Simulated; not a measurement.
Relaxing an invented Zn4O structure

Theory: DFT PBE, scalar-relativistic, plane waves, PAW. Cutoff 420 eV, Gaussian smearing, Γ-centred meshes. Cell and atoms relax first on a coarse mesh, the cell is then made exact in the group found at 0.06 to 0.08 Å, and last on a converged mesh; the steps can't lower the symmetry of their start. No spin polarisation.

The cell of Zn4O is invented: species swapped into a database cell of SnI4 (P-43m, No. 215), with O on the Sn sites and Zn on the I sites. Its size is a rough estimate.

```yaml
crystal:
  lattice:
    - [4.19637, 0.00000, 0.00000]
    - [0.00000, 4.19637, 0.00000]
    - [0.00000, 0.00000, 4.19637]
  atoms:
    - { symbol: Zn, position: [0.25000, 0.25000, 0.25000] }
    - { symbol: Zn, position: [0.75000, 0.75000, 0.25000] }
    - { symbol: Zn, position: [0.25000, 0.75000, 0.75000] }
    - { symbol: Zn, position: [0.75000, 0.25000, 0.75000] }
    - { symbol: O, position: [0.00000, 0.00000, 0.00000] }
```

The zero of energy is the elements' standard structures at the same level (O₂ as a molecule); no fitted shifts are applied.

Question: Which structure results?

Answer: The symmetry stays P-43m (No. 215). The volume per atom shrinks by 2.1 %, from 14.8 to 14.5 Å³. The shortest distance goes from 1.82 Å (Zn–O) to 2.00 Å (Zn–O). Conventional cell: a = 4.167 Å. Zn is surrounded by 1 O at 2.00 Å, 3 Zn at 2.63 Å and 6 Zn at 2.96 Å; around O lie 4 Zn at 2.00 Å.

Space group P-43m (No. 215). a = 4.167 Å, b = 4.167 Å, c = 4.167 Å, α = 90.00°, β = 90.00°, γ = 90.00°
```json
{"atom": "Zn", "site": "4e", "symmetry": ".3m", "x": "0.2767", "y": "0.2767", "z": "0.2767"}
{"atom": "O", "site": "1a", "symmetry": "-43m", "x": "0.0000", "y": "0.0000", "z": "0.0000"}
```

Question: How does it come out in energy, and is it a metal?

Answer: The energy over the elements is −0.35 eV/atom and the gap on the 8×8×8 mesh of the 5-atom cell is 0 eV (a metal).

The last run used Gaussian smearing of 0.10 eV. A structure relaxed within its symmetry needn't be a true minimum. Another cell of the same search, in P3m1, lies 81 meV/atom lower, so this cell isn't the stable form at this level.

Wall times with 5 atoms in the input, where recorded: PBE single point (2 runs), 4.1 to 4.2 s each; PBE cell relaxation (3 runs), 6.7 to 69 s each. They ran on one thread of Intel Xeon 6975P-C (Granite Rapids). Launch command: `dft run input.yaml --threads 1 --pin off --max-ram 2560MiB --backend cpu --events-out ev --progress --plain --runs-dir out`. The times give a sense of scale, and aren't a controlled comparison. The hosts were shared, and the program was a development build.
